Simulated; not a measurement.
Input

```yaml
crystal:
  lattice:
    - [3.000710373, 0.0, 0.0]
    - [-1.5003551865, 2.5986914124, 0.0]
    - [0.0, 0.0, 5.9261569577]
  atoms:
    - { symbol: Cd, position: [0.3333333333, 0.6666666667, 0.25] }
    - { symbol: Cd, position: [0.6666666667, 0.3333333333, 0.75] }
hamiltonian:
  xc: pbe
  pseudopotentials:
    kind: paw
    paw:
      Cd: "pseudopotentials/Cd.paw"
basis:
  ecutwfc: 420
  fft_grid_basis: typed
kpoints:
  mp_grid: { grid: [12, 12, 6], shift: [0, 0, 0] }
magnetization:
  spin_polarized: false
scf:
  occupations: { method: methfessel_paxton, width: 1.0 }
  lower_state_search: "off"
output:
  stress: true
```

and its output:

```
band count auto-derived: 26 (N_el = 40.0; filled up to band 20; 24 by the electrons, moments and atoms)
Engine: dft, x86_64-unknown-linux-gnu
Pseudopotentials: kind: paw
Pseudopotential: Cd, paw, valence charge 20, recommended cutoff 420 eV (normal) 
Functional definition: PBE
  parameter kappa = 0.804
  parameter beta = 0.06672455060314922
  exchange = pbe_x(kappa = kappa, mu = beta*pi^2/3)
  correlation = pbe_c(beta = beta)
Crystal: 2 atoms, lattice volume = 46.212 Å³
Basis set: ecut = 420 eV, 859 PW (Γ)
Bands: 26, of which v1, the nominal top of the filled ones, is band 20 counted from 1 (19 counted from 0)
Symmetry: 24 space group operations
Space group: P63/mmc (ITA 194), of the structure as read, at distance tolerance 3.6e-5 Å
k-points: 76 of 864
Non-local potential: Cd, projectors of the file, l = 0: 3, l = 1: 2, l = 2: 2, l = 3: 1
PAW form: soft (Blöchl's): semilocal exchange-correlation on the pseudo side does not see the compensation charge
PAW one-centre angular grid: Cd, 590 points (default); XC on 64 Gauss nodes
Initial density: superposition of atomic densities (neutral atoms: chi_scale 0, normalization atom), corrected by the library's trained network
Initial wavefunctions: pseudopotential atomic-orbital guess
Functional: x = pbe(κ = 0.804, μ = 0.2195149727645171), c = pbe(β = 0.06672455060314922)
SCF iter   1: F=—  HF=-16508.895783 eV  |F-HF|=—  |Δ(HF+E_count)|=         —  Δρ=9.36e-4  dr2=4.84e-4  ethr=1.77e-3  ⟨swp⟩=5.0  Hψ=7238  notcnv=0
SCF iter   2: F=—  HF=-16508.896276 eV  |F-HF|=—  |Δ(HF+E_count)|=   4.94e-4  S|Δr|=    0.00e0  Δρ=6.23e-4  dr2=2.46e-4  ethr=1.21e-6  ⟨swp⟩=2.1  Hψ=3476  notcnv=0
SCF iter   3: F=—  HF=-16508.896268 eV  |F-HF|=—  |Δ(HF+E_count)|=   8.02e-6  S|Δr|=    0.00e0  Δρ=1.22e-4  dr2=1.13e-5  ethr=6.14e-7  ⟨swp⟩=2.0  Hψ=2115  notcnv=0
SCF iter   4: F=—  HF=-16508.896273 eV  |F-HF|=—  |Δ(HF+E_count)|=   4.75e-6  S|Δr|=    0.00e0  Δρ=4.40e-5  dr2=4.47e-7  ethr=2.82e-8  ⟨swp⟩=2.2  Hψ=2330  notcnv=0
SCF iter   5: F=-16508.896274 eV  HF=-16508.896274 eV  |F-HF|=1.06e-8  |Δ(HF+E_count)|=   7.21e-7  S|Δr|=    0.00e0  Δρ=9.99e-6  dr2=3.89e-8  ethr=2.50e-10  ⟨swp⟩=4.0  Hψ=6341  notcnv=0
SCF 1 converged in 5 iterations: F = -16508.896274 eV  dr2 = 3.89e-8
SCF converged after 5 iterations
Stability not checked: this state was not tested for a lower state beside it, because cold or Methfessel-Paxton smearing, or corrected tetrahedra, fill the levels in a way that the test cannot read (fill_not_monotonic; see scf.lower_state_search)
Free energy (F): -16508.896274 eV
Harris-Foulkes:  -16508.896274 eV  (|F-HF|=1.06e-8)
Internal energy: -16508.931216 eV  (E = F + TS)
E sigma→0 (E₀):  -16508.905009 eV
Entropy (-TS):   0.034942 eV (17.471 meV/atom)
Fermi energy:    13.463385 eV
--- Per-component energies (eV) ---
  E_band       = -834.175004
  E_kinetic    = 1009.101822
  E_local      = -6132.116376  (includes V_loc(G=0)·N_el)
  E_nonlocal   = 64.058854
  E_hartree    = 2872.683650
  E_xc         = -354.025601
  E_vxc        = -444.023123  (∫ρ·V_xc dr)
  E_paw        = -8164.077298  (= ΣΔE_a)
  E_vpaw       = -1076.582196  (= ΣTr[D̂ρ^β])
  E_aug_tail   = 0.000027  (compensation charges beyond the density's cutoff)
  E_ewald      = -5804.556292
  E_smearing   = 0.034942  (= −TS)
  E_closure    = -0.000000  (closes the sum)
  Σ components = -16508.896274   (vs F -16508.896274, Δ=0.00e0)
--- Stress (GPa, compression-positive) ---
        0.384308       0.000000       0.000000
        0.000000       0.384308       0.000000
        0.000000       0.000000      -0.493169
  P = ⅓ Tr σ = 0.0918 GPa (0.918 kbar)
```

Launched by

```sh
dft run input.yaml --threads 1 --pin off --max-ram 3584MiB --backend cpu --events-out ev --progress --plain --runs-dir out
```

On 1 thread of Intel(R) Xeon(R) Platinum 8259CL CPU @ 2.50GHz (Skylake/Cascade Lake) (shared host) this took about 4.2 s of wall time and 4.2 s of CPU time.
